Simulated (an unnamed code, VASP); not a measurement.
Cr: VASP beside the unnamed code

```xyz
7
Lattice="2.4676 0.0000 0.0000 -1.2338 2.1370 0.0000 0.0000 0.0000 15.2260" Properties=species:S:1:pos:R:3 pbc="T T T"
Cr    0.0000    0.0000    0.0079
Cr    0.0000    1.4247    2.1815
Cr    1.2338    0.7123    4.3439
Cr    0.0000    0.0000    6.5176
Cr    1.2338    0.7123    8.7044
Cr    0.0000    0.0000   10.8757
Cr    0.0000    1.4247   13.0471
```

Alike in both runs: functional PBEsol; k mesh 21 × 21 × 3; occupations gaussian, width 0.1 eV; no spin polarisation.

The unnamed code relaxed the structure, and its values are those at the end. VASP's run is a single point on that final structure, the one shown.

|  | VASP | unnamed code |
| --- | --- | --- |
| version | VASP 6.6.1 | unnamed code |
| potentials or method | VASP PAW PBE potentials, release 64 (Cr_pv) | scalar-relativistic, plane waves, PAW |
| plane-wave cutoff (eV) | 520 | 420 |
| valence electrons in the cell | 84 | 98 |

The unnamed code gave:

```
gap on the k mesh at the Fermi level (eV) : none
pressure (GPa)                            : 0.0
```

Q: What did VASP give for the same quantities?

A: gap on the k mesh at the Fermi level (eV): none; pressure (GPa): -0.5.

A gap of «none» marks a metal or a gap that the smearing closes. The two sets of potentials don't hold the same shells in valence.

Caveats: the PAW data sets were made with another functional, which shifts forces and pressure a little (VASP); the run has no spin polarisation. Spin polarisation is off, so any magnetic state and its effect on volume and gap are missing.

Cost of the runs:

- unnamed code: 74 s of wall time on 2 threads of an Arm Neoverse V2, started by `dft run input.yaml --threads 2 --pin off --max-ram 4096MiB --backend cpu --events-out ev --progress --plain --runs-dir out`.

Each run was timed once on a shared host, so it is rough. The unnamed code's time covers its whole relaxation, of 5 steps. The unnamed code was a development build. These times show the scale of the cost.
